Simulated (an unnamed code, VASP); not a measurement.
# HfB in VASP and in the unnamed code

```
Hf B
1.0
     4.11140    0.00000    0.00000
    -2.05570    3.56057    0.00000
     0.00000    0.00000    3.90839
Hf B
2 2
Cartesian
  0.0000 2.3737 0.9545
  2.0557 1.1869 0.9545
  0.0000 2.3737 2.8862
  2.0557 1.1869 2.8862
```

Alike in both runs: task relaxation of cell and atoms; functional PBE; k mesh 6 × 6 × 4; occupations gaussian, width 0.1 eV; no spin polarisation.

```csv
,VASP,unnamed code
version,VASP 6.6.1,unnamed code
potentials or method,"VASP PAW PBE potentials, release 64 (Hf_pv, B)","scalar-relativistic, plane waves, PAW"
plane-wave cutoff (eV),600,420
valence electrons in the cell,26,58
```

```csv
,VASP,unnamed code,unnamed code less VASP
"gap on the k mesh at the Fermi level, each at its own relaxed structure (eV)",none,none,-
relaxed volume (Å³/atom),22.50,22.58,+0.081
relaxed cell length with the largest relative difference (Å),4.709,4.721,+0.0121
energy change over the relaxation (meV/atom),-1189,-1163,+26.0
```

A gap of «none» marks a metal or a gap that the smearing closes. The two sets of potentials don't hold the same shells in valence.

Caveats: the k mesh is coarse (spacing up to 0.40 Å⁻¹), so the values aren't converged; the volume moved by over 15 % (VASP). The runs have no spin-orbit coupling, so splittings on Hf are missing.

How long it took:

- unnamed code: 45 s of wall time on 1 thread of an Intel Xeon Platinum 8488C (Sapphire Rapids), started by `dft run input.yaml --threads 1 --pin off --max-ram 2560MiB --backend cpu --events-out ev --progress --plain --runs-dir out`.

Each time is that of a single run on a host shared with other jobs, which can slow it. The unnamed code's time covers its whole relaxation, of 11 steps. The unnamed code was a development build. These times show the scale of the cost.
